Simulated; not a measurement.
The calculation used an electronic-structure code, DFT PBE, scalar-relativistic, plane waves, PAW. All cells share a 420 eV cutoff and Γ-centred k meshes spaced at most about 0.3 Å⁻¹ (about 0.25 or finer for metals, 2π included). No spin polarisation.

Temperature and zero-point effects are left out.

Two forms of Sc2Ga3N3 were relaxed alike.

A.

```yaml
crystal:
  lattice:
    - [3.31313, 0.00000, 0.00000]
    - [-1.65656, 2.86925, 0.00000]
    - [0.00000, 0.00000, 12.12043]
  atoms:
    - { symbol: Sc, position: [0.33333, 0.66667, 0.10830] }
    - { symbol: Sc, position: [0.66667, 0.33333, 0.89170] }
    - { symbol: Ga, position: [0.66667, 0.33333, 0.34488] }
    - { symbol: Ga, position: [0.33333, 0.66667, 0.65512] }
    - { symbol: Ga, position: [0.00000, 0.00000, 0.50000] }
    - { symbol: N, position: [0.66667, 0.33333, 0.19684] }
    - { symbol: N, position: [0.33333, 0.66667, 0.80316] }
    - { symbol: N, position: [0.00000, 0.00000, 0.00000] }
```

B.

```yaml
crystal:
  lattice:
    - [-1.55318, 1.55318, 11.51589]
    - [1.55318, -1.55318, 11.51589]
    - [1.55318, 1.55318, -11.51589]
  atoms:
    - { symbol: Sc, position: [0.59427, 0.59427, 0.00000] }
    - { symbol: Sc, position: [0.40573, 0.40573, 0.00000] }
    - { symbol: Ga, position: [0.00000, 0.00000, 0.00000] }
    - { symbol: Ga, position: [0.20337, 0.20337, 0.00000] }
    - { symbol: Ga, position: [0.79663, 0.79663, 0.00000] }
    - { symbol: N, position: [0.09402, 0.09402, 0.00000] }
    - { symbol: N, position: [0.90598, 0.90598, 0.00000] }
    - { symbol: N, position: [0.50000, 0.50000, 0.00000] }
```

Task: Which would you expect to be lower, and how large is the difference?

Result: A is lower, by 29 meV/atom. A has space group P-3m1 (No. 164), 14.4 Å³/atom and no gap on its mesh; B has space group I4/mmm (No. 139), 13.9 Å³/atom and no gap. Counting N atoms around Ga and Sc (those within 1.25 times the shortest such distance or 1.15 times the sum of covalent radii, 1.27 where that leaves under three; the shortest distance is added where it exceeds 1.18 times the sum of covalent radii; a slash parts the counts of unlike sites), A has Sc 6, Ga 1/6 from 4.1 Å and B has Sc 5, Ga 1 from 2.5 Å/6. The lower one is the more open, so pressure narrows the difference. In A, Sc has 6 N at 2.19–2.32 Å; Ga on a site of symmetry 3m is surrounded by 1 N at 1.79 Å and 3 Ga at 2.68 Å; N on a site of symmetry 3m is surrounded by 1 Ga at 1.79 Å and 3 Sc at 2.19 Å; 2 more sites not described. In B, Sc has 5 N at 2.17–2.20 Å, 4 Ga at 3.09 Å and 4 Sc at 3.11 Å; Ga on a site of symmetry 4/mmm has 6 N at 2.17–2.20 Å, 8 Sc at 3.09 Å and 4 Ga at 3.11 Å; around N on a site of symmetry 4mm lie 1 Ga at 2.17 Å, 4 Sc at 2.20 Å and 1 Ga at 2.52 Å; 2 more sites not described. Both come from invented guesses.

The k mesh leaves some 4 meV/atom of noise in the energy of each metallic cell. Cells relaxed within their symmetry can be saddle points.
